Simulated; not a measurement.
A run of the program is set up as follows.

Contents of input.yaml:

```yaml
crystal:
  lattice:
    - [1.5332103, 0.8851943, 4.67847]
    - [-1.5332103, 0.8851943, 4.67847]
    - [0.0, -1.7703987, 4.67847]
  atoms:
    - { symbol: Ta, position: [0.5, 0.5, 0.5] }
    - { symbol: O, position: [0.75389, 0.75389, 0.75389] }
    - { symbol: O, position: [0.24611, 0.24611, 0.24611] }
hamiltonian:
  xc: pbe
  pseudopotentials: { kind: paw }
kpoints:
  mp_grid: { grid: [10, 10, 10] }
scf:
  occupations: { method: fermi_dirac, width: 0.05 }
output:
  forces: true
  stress: true
  eigenvalues: true
  write_density: true
  write_potential: true
  elf: true
  volumetric_format: npy
```

Potentials or basis: built-in PAW.

The run is started by

```bash
$ dft run input.yaml --threads 2 --pin off --max-ram 5632MiB --backend cpu --events-out ev --progress --plain --runs-dir out
```

Q: Estimate the pressure.

A: -1.8 GPa.

Q: Predict the band gap on the k mesh.

A: None (metal or under the smearing width).

Q: What does it give for the largest force?

A: 0.331 eV/Å.

Forces in eV/Å, atoms in the order of the input:
```
Ta   0.000  0.000  0.000
O    0.000  0.000  0.331
O    0.000  0.000 -0.331
```

Caveat: the pressure holds a Pulay correction of +0.7 GPa for the finite cutoff; an odd number of electrons without spin polarisation forces a metal; a magnetic or distorted state may lie lower. Spin-orbit coupling is left out, which matters for the levels of Ta.

Cost: the PBE single point behind this (3 atoms in its input) took 1.9 s (wall time) on 2 threads of Intel Xeon 6975P-C (Granite Rapids), with a peak memory of 0.39 GiB. The host was shared with other jobs. The program was a development build.
